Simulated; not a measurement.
Energy ranking of Hf5F structures

Theory: DFT PBE, scalar-relativistic, plane waves, PAW. All cells share a 420 eV cutoff and Γ-centred k meshes spaced at most about 0.3 Å⁻¹ (about 0.25 or finer for metals, 2π included). No spin polarisation.

Energies over the elements count from the elements' standard structures at the same level (F₂ as a molecule), with no fitted energy shifts.

Temperature and zero-point effects are left out. Only the structures computed here compete, so a lower one can exist. Spin–orbit coupling, which can matter for Hf, is left out. A magnetic state wasn't ruled out in cells without spin, among them P-6m2, P4/mmm, P6/mmm at 21.2 Å³/atom, P6/mmm at 24.9 Å³/atom, P-43m.

Invented guesses were relaxed alike, and ends that match in structure were merged. ΔE counts from the first row. Coordination counts Hf atoms around F (those within 1.25 times the shortest such distance or 1.15 times the sum of covalent radii, 1.27 where that leaves under three; a plus sign parts nearer from farther groups; the shortest distance is added where it exceeds 1.18 times the sum of covalent radii). The ends were matched against large subsets of the Crystallography Open Database and the Materials Project, so a missing match doesn't prove that a structure is unreported.

| # | reached from | type and space group | atoms | Å³/atom | coordination | ΔE (meV/atom) | gap on mesh (eV) | in databases |
| --- | --- | --- | --- | --- | --- | --- | --- | --- |
| 1 | MgCd5 type (P-6m2) | P-6m2 (No. 187) | 6 | 20.1 | F 6 | 0 | 0.00 | no match |
| 2 | Hf5Pb type (P4/mmm) | P4/mmm (No. 123) | 6 | 20.3 | F 8 from 2.8 Å | 121 | 0.00 | no match |
| 3 | random cell | P6/mmm (No. 191) | 6 | 21.2 | F 2+12 from 2.8 Å | 743 | 0.00 | no match |
| 4 | LaCo5 type (P6/mmm) | P6/mmm (No. 191) | 6 | 24.9 | F 6+12 from 3.3 Å | 1179 | 0.00 | no match |
| 5 | random cell | P-43m (No. 215) | 6 | 24.6 | F 4 | 1426 | 0.00 | no match |

The lowest: Space group P-6m2 (No. 187), hexagonal, a = 3.180 Å, c = 13.759 Å. Hf on a site of symmetry 3m is surrounded by 3 F at 2.61 Å, 9 Hf at 3.04–3.18 Å and 1 Hf at 3.72 Å; around Hf on a second site of symmetry 3m lie 12 Hf at 3.04–3.18 Å; Hf on a site of symmetry -6m2 has 12 Hf at 3.18 Å; F is surrounded by 6 Hf at 2.61 Å and 6 F at 3.18 Å. Its energy over the elements is −0.47 eV/atom. A negative formation energy is needed for stability but isn't enough: competing phases decide. An observed structure of this formula, if there is one, may be missing.

```
CELL_PARAMETERS angstrom
3.18030 0.00000 0.00000
-1.59015 2.75422 0.00000
0.00000 0.00000 13.75890
ATOMIC_POSITIONS crystal
Hf 0.66667 0.33333 0.86491
Hf 0.00000 0.00000 0.68872
Hf 0.66667 0.33333 0.50000
Hf 0.00000 0.00000 0.31128
Hf 0.66667 0.33333 0.13509
F 0.00000 0.00000 0.00000
```

The second: Space group P4/mmm (No. 123), tetragonal, a = 3.118 Å, c = 12.558 Å. Around Hf on a site of symmetry 4mm lie 12 Hf at 3.07–3.22 Å; around Hf on a second site of symmetry 4mm lie 4 F at 2.85 Å, 8 Hf at 3.07–3.12 Å and 1 Hf at 3.61 Å; Hf on a site of symmetry 4/mmm has 12 Hf at 3.12–3.22 Å; F has 8 Hf at 2.85 Å and 4 F at 3.12 Å. Counting Hf atoms around F, the first has F 6 and the second has F 8 from 2.8 Å. Cells relaxed within their symmetry can be saddle points. Some structure types and database cells were kept out of the candidates from the start, so a known form may be missing.
